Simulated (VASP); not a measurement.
# SiNi3: Si into a neighbouring Si vacancy, part 2 of 4

Aim: the barrier for one hop in SiNi3: Si into a neighbouring Si vacancy. The start is a cell from a database of measured crystal structures.

VASP 6.6.1; PBE, spin-polarised from a ferromagnetic start; plane waves and PAW (Ni, Si).

So far. Step 2 (Relax the host): The run ended after 3 ionic steps, 0.030 eV below its first step, once forces and stress met EDIFFG = -0.02.

The database entry behind the starting cell differs from later determinations by our own check (an axis about 0.9 % long against later determinations), so it need not match the best structure at ambient conditions.

**3. Relax the start**

System of this step: SiNi4. The cell holds 15 atoms: 12 Ni and 3 Si. Cell: a = 6.068 Å, b = 6.068 Å, c = 6.068 Å, α = 109.5°, β = 109.5°, γ = 109.5°. It derives from SiNi3. Nearest the centre at fractional (0.250, 0.250, 0.000): Ni9 at 1.71 Å, Ni5 at 1.74 Å, Si13 at 1.76 Å, Ni8 at 1.76 Å, Ni11 at 1.77 Å, Ni3 at 3.02 Å, Ni1 at 3.02 Å, Ni4 at 3.02 Å.

A path needs two true minima; the start is relaxed with symmetry off.

INCAR reads:

```
SYSTEM = SiNi4
PREC = Normal
ENCUT = 280
EDIFF = 1E-05
NELM = 120
ISMEAR = 1
SIGMA = 0.15
LREAL = Auto
ALGO = Fast
GGA = PE
NBANDS = 96
ISPIN = 2
MAGMOM = 1 1 1 1 1 1 1 1 1 1 1 1 0 0 0
LASPH = .TRUE.
LMAXMIX = 4
LORBIT = 11
LWAVE = .FALSE.
LCHARG = .FALSE.
KPAR = 3
IBRION = 2
NSW = 60
ISIF = 2
EDIFFG = -0.05
POTIM = 0.4
MAXMIX = 40
ISYM = 0
```

POSCAR reads:

```
SiNi4
1.0
   -3.5030935155      3.5030935155      3.5030935155
    3.5030935155     -3.5030935155      3.5030935155
    3.5030935155      3.5030935155     -3.5030935155
Ni Si
12 3
Direct
    0.2532886796      0.2519297837      0.5033319189
    0.7538586764      0.7475542113      0.4988644284
    0.7526995868      0.2495079182      0.0001260739
    0.2516417924      0.7524002941      0.0009207711
    0.2481586867      0.4965214363      0.2474326576
    0.7492785387      0.0008746254      0.2518228698
    0.7492890568      0.4977911915      0.7470337626
    0.2565678753      0.0020870736      0.7529073186
    0.4941086776      0.2417617541      0.2368682474
    0.0012302410      0.7494151784      0.2494046764
   -0.0042523152      0.2549677057      0.7528712279
    0.5037388850      0.7577241300      0.7576774274
    0.4957734202      0.4990107554     -0.0061719207
    0.4945460242     -0.0016391586      0.4968075703
   -0.0029774301      0.4995138193      0.4970974360
```

KPOINTS reads:

```
Automatic mesh
0
Gamma
4 4 4
0 0 0
```

PAW data sets: Ni and Si (PBE family, release 64).

Launch:

```
mpirun -np 3 vasp_std
```

Output:

```text
[banner, memory and clock lines left out]
running    3 mpi-ranks, on    1 nodes
 distrk:  each k-point on    1 cores,    3 groups
 distr:  one band on    1 cores,    1 groups

 POSCAR found type information on POSCAR NiSi
 POSCAR found :  2 types and      15 ions
 LDA part: xc-table for (Slater+PW92), standard interpolation
 POSCAR, INCAR and KPOINTS ok, starting setup
 FFT: planning ... GRIDC
 FFT: planning ... GRID_SOFT
 FFT: planning ... GRID
 WAVECAR not read
 entering main loop
       N       E                     dE             d eps       ncg     rms          rms(c)
DAV:   1     0.764879254536E+03    0.76488E+03   -0.35705E+04 13864   0.114E+03
DAV:   2    -0.203674949950E+02   -0.78525E+03   -0.73086E+03 13824   0.292E+02
DAV:   3    -0.973204596037E+02   -0.76953E+02   -0.67897E+02 14552   0.108E+02
DAV:   4    -0.996460421517E+02   -0.23256E+01   -0.23097E+01 15312   0.210E+01
DAV:   5    -0.996972235398E+02   -0.51181E-01   -0.51170E-01 16608   0.252E+00    0.386E+01
RMM:   6    -0.100271329192E+03   -0.57411E+00   -0.13962E+02 13824   0.633E+01    0.378E+01
RMM:   7    -0.860863880029E+02    0.14185E+02   -0.39253E+01 13824   0.349E+01    0.865E+00
RMM:   8    -0.883218221062E+02   -0.22354E+01   -0.23819E+00 13824   0.747E+00    0.210E+01
RMM:   9    -0.860173866377E+02    0.23044E+01   -0.17338E+00 13824   0.705E+00    0.613E+00
RMM:  10    -0.858169911259E+02    0.20040E+00   -0.30737E-01 13825   0.270E+00    0.291E+00
RMM:  11    -0.858400199923E+02   -0.23029E-01   -0.10607E-01 13825   0.158E+00    0.330E+00
RMM:  12    -0.857803260257E+02    0.59694E-01   -0.56428E-02 13832   0.125E+00    0.103E+00
RMM:  13    -0.857816631157E+02   -0.13371E-02   -0.91583E-03 14348   0.414E-01    0.791E-01
RMM:  14    -0.857800038255E+02    0.16593E-02   -0.57099E-03 13838   0.372E-01    0.533E-01
RMM:  15    -0.857793739043E+02    0.62992E-03   -0.23352E-03 13899   0.228E-01    0.341E-01
RMM:  16    -0.857788844950E+02    0.48941E-03   -0.12177E-03 13908   0.171E-01    0.173E-01
RMM:  17    -0.857789483695E+02   -0.63875E-04   -0.39628E-04 14380   0.913E-02    0.152E-01
RMM:  18    -0.857788514746E+02    0.96895E-04   -0.19248E-04 13828   0.666E-02    0.650E-02
RMM:  19    -0.857788477890E+02    0.36857E-05   -0.74435E-05 13132   0.315E-02
   1 F= -.85778848E+02 E0= -.85782679E+02  d E =-.857788E+02  mag=     2.5404
 curvature:   0.00 expect dE= 0.000E+00 dE for cont linesearch  0.000E+00
 trial: gam= 0.00000 g(F)=  0.800E-01 g(S)=  0.000E+00 ort = 0.000E+00 (trialstep = 0.100E+01)
 search vector abs. value=  0.800E-01
 bond charge predicted
       N       E                     dE             d eps       ncg     rms          rms(c)
DAV:   1    -0.858248988720E+02   -0.46047E-01   -0.12920E+01 14808   0.105E+01    0.640E-01
RMM:   2    -0.858369218229E+02   -0.12023E-01   -0.11741E-01 13824   0.199E+00    0.825E-01
RMM:   3    -0.858360238697E+02    0.89795E-03   -0.19210E-02 13826   0.613E-01    0.417E-01
RMM:   4    -0.858357315786E+02    0.29229E-03   -0.44106E-03 13987   0.325E-01    0.280E-01
RMM:   5    -0.858358303298E+02   -0.98751E-04   -0.17448E-03 13824   0.206E-01    0.318E-01
RMM:   6    -0.858353089213E+02    0.52141E-03   -0.76427E-04 13824   0.142E-01    0.130E-01
RMM:   7    -0.858353869809E+02   -0.78060E-04   -0.36256E-04 13824   0.942E-02    0.165E-01
RMM:   8    -0.858352435627E+02    0.14342E-03   -0.14532E-04 13648   0.636E-02    0.200E-02
RMM:   9    -0.858352511201E+02   -0.75574E-05   -0.32771E-05 10456   0.232E-02
   2 F= -.85835251E+02 E0= -.85839685E+02  d E =-.564033E-01  mag=     2.5129
[... from here on, the cycles between the ionic steps are left out ...]
   3 F= -.85847202E+02 E0= -.85851853E+02  d E =-.683538E-01  mag=     2.5031
   4 F= -.85853184E+02 E0= -.85857913E+02  d E =-.598190E-02  mag=     2.4993
   5 F= -.85856059E+02 E0= -.85860861E+02  d E =-.885752E-02  mag=     2.4960
   6 F= -.85855058E+02 E0= -.85859989E+02  d E =-.785605E-02  mag=     2.4908
   7 F= -.85856729E+02 E0= -.85861580E+02  d E =-.952744E-02  mag=     2.4941
   8 F= -.85856700E+02 E0= -.85861566E+02  d E =-.949876E-02  mag=     2.4934
   9 F= -.85856732E+02 E0= -.85861589E+02  d E =-.953043E-02  mag=     2.4938
 curvature:  -0.45 expect dE=-0.256E-03 dE for cont linesearch -0.104E-07
 trial: gam= 0.10858 g(F)=  0.573E-03 g(S)=  0.000E+00 ort = 0.127E-04 (trialstep = 0.150E+01)
 search vector abs. value=  0.657E-03
 bond charge predicted
       N       E                     dE             d eps       ncg     rms          rms(c)
DAV:   1    -0.858571810641E+02   -0.45092E-03   -0.20390E-01 14064   0.132E+00    0.688E-02
RMM:   2    -0.858573138382E+02   -0.13277E-03   -0.15790E-03 13824   0.226E-01    0.445E-02
RMM:   3    -0.858573342656E+02   -0.20427E-04   -0.24878E-04 13824   0.640E-02    0.347E-02
RMM:   4    -0.858573341602E+02    0.10546E-06   -0.50255E-05 13737   0.356E-02
  10 F= -.85857334E+02 E0= -.85862140E+02  d E =-.602114E-03  mag=     2.4961
 trial-energy change:   -0.000602  1 .order   -0.000563   -0.000864   -0.000262
 step:   2.1606(harm=  2.1606)  dis= 0.00310  next Energy=   -85.857353 (dE=-0.621E-03)
 reached required accuracy - stopping structural energy minimisation
```

Elapsed: 8.5 min, on 3 MPI ranks of AMD EPYC 9R45, shared host; peak memory 1.2 GiB; 25 min of CPU time.

From OUTCAR (step 3):

```text
 Found     36 irreducible k-points:

   k-points           NKPTS =     36   k-points in BZ     NKDIM =     36   number of bands    NBANDS=     96

   dimension x,y,z NGX =    28 NGY =   28 NGZ =   28
   dimension x,y,z NGXF=    56 NGYF=   56 NGZF=   56

   ENCUT  =  280.0 eV  20.58 Ry    4.54 a.u.   8.28  8.28  8.28*2*pi/ulx,y,z

   NELECT =     132.0000    total number of electrons

 E-fermi :   9.4359

 spin component 1
 k-point     1 :       0.0000    0.0000    0.0000
  band No.  band energies     occupation
    ...
     63       9.1953      1.02285
     64       9.2393      1.03444
     65       9.3709      0.83134
     66       9.3735      0.82093
     67       9.3744      0.81714
     68       9.6318     -0.03456
     69       9.6368     -0.03374
     70       9.6452     -0.03196
     71      10.0580     -0.00000
     72      10.0583     -0.00000
    ...

 k-point     2 :       0.2500    0.0000    0.0000
  band No.  band energies     occupation
    ...
     63       8.8592      1.00000
     64       8.8929      1.00000
     65       9.0618      1.00119
     66       9.0658      1.00134
     67       9.2866      1.02465
     68       9.7858     -0.00237
     69       9.9594     -0.00000
     70      10.1274     -0.00000
     71      10.3269     -0.00000
     72      10.4191     -0.00000
    ...

 k-point     3 :       0.0000    0.2500    0.0000
  band No.  band energies     occupation
    ...
     63       8.8585      1.00000
     64       8.8858      1.00000
     65       9.0603      1.00113
     66       9.0723      1.00161
     67       9.2851      1.02570
     68       9.7932     -0.00193
     69       9.9640     -0.00000
     70      10.1270     -0.00000
     71      10.3249     -0.00000
     72      10.4208     -0.00000
    ...

 k-point     4 :       0.0000    0.0000    0.2500
  band No.  band energies     occupation
    ...
     63       8.8590      1.00000
     64       8.8884      1.00000
     65       9.0608      1.00115
     66       9.0703      1.00152
     67       9.2856      1.02539
     68       9.7897     -0.00213
     69       9.9627     -0.00000
     70      10.1273     -0.00000
     71      10.3259     -0.00000
     72      10.4197     -0.00000
    ...

  Total       -4.5406140     -4.6614818     -4.6173105     -0.0067406      0.0112631      0.0072219
  in kB      -42.3067813    -43.4329564    -43.0213938     -0.0628050      0.1049434      0.0672897
  external PRESSURE =     -42.9203772 kB  Pullay stress =       0.0000000 kB

  energy-cutoff  :      280.00
  volume of cell :      171.96
      direct lattice vectors                 reciprocal lattice vectors
    -3.503093515  3.503093515  3.503093515     0.000000000  0.142730988  0.142730988
     3.503093515 -3.503093515  3.503093515     0.142730988  0.000000000  0.142730988
     3.503093515  3.503093515 -3.503093515     0.142730988  0.142730988  0.000000000

 POSITION                                       TOTAL-FORCE (eV/Angst)
 -----------------------------------------------------------------------------------
      1.76094      1.75082      0.00211        -0.006674      0.003053      0.002637
      1.73888      1.74528      3.50529         0.001866      0.008467     -0.001553
     -1.74372      1.74520      3.50550        -0.002973      0.001547      0.000211
      5.24075      1.75109      0.00164         0.011720     -0.005921     -0.000632
      1.75880     -0.00126      1.76286        -0.004176     -0.009699     -0.008441
     -1.74172      3.49964      1.74301        -0.009351      0.009475      0.011645
      1.73762      3.49956      1.74376         0.006761     -0.005636      0.005250
      5.24157     -0.00413      1.76325         0.009268      0.003856     -0.004295
     -0.00338      1.74963      1.75610         0.000563     -0.007934     -0.003799
     -0.00449      1.74921      5.25377         0.012803     -0.003735      0.010245
     -0.00237      5.24994      1.75409         0.002941     -0.005087     -0.001103
      3.50321      1.74750      1.75548        -0.020158     -0.000037     -0.006801
      3.50212      3.49781      0.00368        -0.011664      0.005059     -0.006487
      3.49922     -0.00666      3.50332         0.008661      0.007658      0.008844
      3.50041     -0.00310      0.00374         0.000411     -0.001065     -0.005720
 -----------------------------------------------------------------------------------
    total drift:                                0.001808     -0.012561      0.015112

  FREE ENERGIE OF THE ION-ELECTRON SYSTEM (eV)
  ---------------------------------------------------
  free  energy   TOTEN  =       -85.8573341602 eV

  energy  without entropy=      -85.8717513373  energy(sigma->0) =      -85.86213989

 total charge
# of ion       s       p       d       tot
------------------------------------------
    1        0.486   0.516   8.378   9.379
    2        0.486   0.516   8.378   9.380
    3        0.486   0.516   8.376   9.378
    4        0.486   0.517   8.380   9.382
    5        0.486   0.517   8.378   9.381
    6        0.486   0.517   8.377   9.381
    7        0.486   0.517   8.378   9.381
    8        0.486   0.517   8.377   9.380
    9        0.485   0.515   8.377   9.377
   10        0.485   0.515   8.377   9.377
   11        0.485   0.515   8.377   9.377
   12        0.485   0.515   8.377   9.377
   13        0.730   0.829   0.000   1.559
   14        0.730   0.830   0.000   1.560
   15        0.730   0.829   0.000   1.559
--------------------------------------------------
tot          8.020   8.681 100.529 117.230

 magnetization (x)
# of ion       s       p       d       tot
------------------------------------------
    1       -0.004  -0.012   0.241   0.225
    2       -0.004  -0.012   0.243   0.227
    3       -0.004  -0.012   0.244   0.228
    4       -0.004  -0.012   0.240   0.224
    5       -0.004  -0.012   0.241   0.225
    6       -0.004  -0.012   0.241   0.225
    7       -0.004  -0.012   0.242   0.226
    8       -0.004  -0.012   0.242   0.225
    9       -0.004  -0.012   0.244   0.228
   10       -0.004  -0.012   0.243   0.226
   11       -0.004  -0.012   0.245   0.229
   12       -0.004  -0.012   0.244   0.228
   13       -0.002  -0.013   0.000  -0.015
   14       -0.002  -0.013   0.000  -0.015
   15       -0.002  -0.013   0.000  -0.015
--------------------------------------------------
tot         -0.056  -0.187   2.912   2.669

[... 1 part as in an earlier step ...]

[... 11 further parts left out ...]
```

CONTCAR:

```
SiNi4
   1.00000000000000
    -3.5030935154999998    3.5030935154999998    3.5030935154999998
     3.5030935154999998   -3.5030935154999998    3.5030935154999998
     3.5030935154999998    3.5030935154999998   -3.5030935154999998
  Ni              Si
    12     3
Direct
     0.2501976639357216    0.2516414426047195    0.5012370837063005
     0.7494191203462129    0.7485064680913943    0.4972979568848263
     0.7494382002109613    0.2514613045928024    0.0002124659448782
     0.2501695942252781    0.7482525725229292    0.9979529181348999
     0.2514350103915591    0.5026491614294306    0.2508556587303271
     0.7482882894637759    0.0001832695507705    0.2509090927982216
     0.7483840838287643    0.4969010588584920    0.7475071959943419
     0.2510808345322695    0.9998050022715559    0.7475450736655400
     0.5003760802460061    0.2501676263535174    0.2492433125092710
     0.9995417431030170    0.7492347493231069    0.2490256968794989
     0.9996924822150383    0.2500244479381334    0.7489914983855251
     0.4999830750104432    0.7505772170810472    0.7494377161824211
     0.4997713677330883    0.5003858175278841    0.9991075159779482
     0.4990810264600486    0.9994794212122174    0.4984958450885982
     0.0000918236978144    0.5001511590419956    0.4991754347173938
```

The magnetic state follows from one typed start and may not be the lowest.

Step by step:

```csv
step,energy less that of the first step (eV),largest force (eV/Å)
1,0.0000,0.7215
2,-0.0564,0.3283
3,-0.0684,0.1912
4,-0.0743,0.1053
5,-0.0772,0.0530
6,-0.0762,0.1279
7,-0.0779,0.0557
8,-0.0779,0.0654
9,-0.0779,0.0595
10,-0.0785,0.0213
```

The atoms that moved most (Å):

```csv
atom,dx,dy,dz,length
Ni9,0.051,0.036,0.008,0.063
Ni11,-0.045,0.018,0.010,0.049
Ni12,-0.041,-0.017,-0.009,0.045
Ni8,-0.008,-0.030,-0.008,0.032
Ni5,0.022,0.002,0.021,0.030
Si13,0.009,0.028,0.000,0.029
Ni2,0.013,-0.024,-0.007,0.029
Ni3,0.019,-0.018,-0.005,0.026
```

Final coordinates:

```cif
data_structure
_symmetry_space_group_name_H-M 'P 1'
_symmetry_Int_Tables_number 1
_cell_length_a 6.0675
_cell_length_b 6.0675
_cell_length_c 6.0675
_cell_angle_alpha 109.471
_cell_angle_beta 109.471
_cell_angle_gamma 109.471
_cell_volume 171.96
loop_
_atom_site_label
_atom_site_type_symbol
_atom_site_fract_x
_atom_site_fract_y
_atom_site_fract_z
_atom_site_occupancy
Ni1 Ni 0.25020 0.25164 0.50124 1
Ni2 Ni 0.74942 0.74851 0.49730 1
Ni3 Ni 0.74944 0.25146 0.00021 1
Ni4 Ni 0.25017 0.74825 0.99795 1
Ni5 Ni 0.25144 0.50265 0.25086 1
Ni6 Ni 0.74829 0.00018 0.25091 1
Ni7 Ni 0.74838 0.49690 0.74751 1
Ni8 Ni 0.25108 0.99981 0.74755 1
Ni9 Ni 0.50038 0.25017 0.24924 1
Ni10 Ni 0.99954 0.74923 0.24903 1
Ni11 Ni 0.99969 0.25002 0.74899 1
Ni12 Ni 0.49998 0.75058 0.74944 1
Si13 Si 0.49977 0.50039 0.99911 1
Si14 Si 0.49908 0.99948 0.49850 1
Si15 Si 0.00009 0.50015 0.49918 1
```

This step gave:

```
electronic cycles                                 : 65
electrons                                         : 132
free energy (TOTEN)                               : -85.8573 eV
energy at zero smearing                           : -85.8621 eV
Fermi energy                                      : 9.436 eV
moment of the cell, from the last line of the log : 2.496 μB
```

Spin moment in the PAW sphere by atom:

```csv
atom,spin moment in the PAW sphere (μB)
Ni1,0.225
Ni2,0.227
Ni3,0.228
Ni4,0.224
Ni5,0.225
Ni6,0.225
Ni7,0.226
Ni8,0.225
Ni9,0.228
Ni10,0.226
Ni11,0.229
Ni12,0.228
Si13,-0.015
Si14,-0.015
Si15,-0.015
```

The run ended after 10 ionic steps, 0.078 eV below its first step, once the forces on the free atoms met EDIFFG = -0.05.

(Continued in part 3 of 4.)

[Lines on the potential files, build, host, timing and source positions are cut from VASP's logs without a mark.]

[Logs are printed without paths, hosts, clocks, repeated set-up lines and the standing remarks that a program may print on its own settings, such as how far it seeks lower states.]

[Hosts, paths, dates, database ids (printed as entryN), source tags and the programs' standing remarks are cut or masked in the printed files.]

[Runs that stopped without an error message from VASP are left out.]
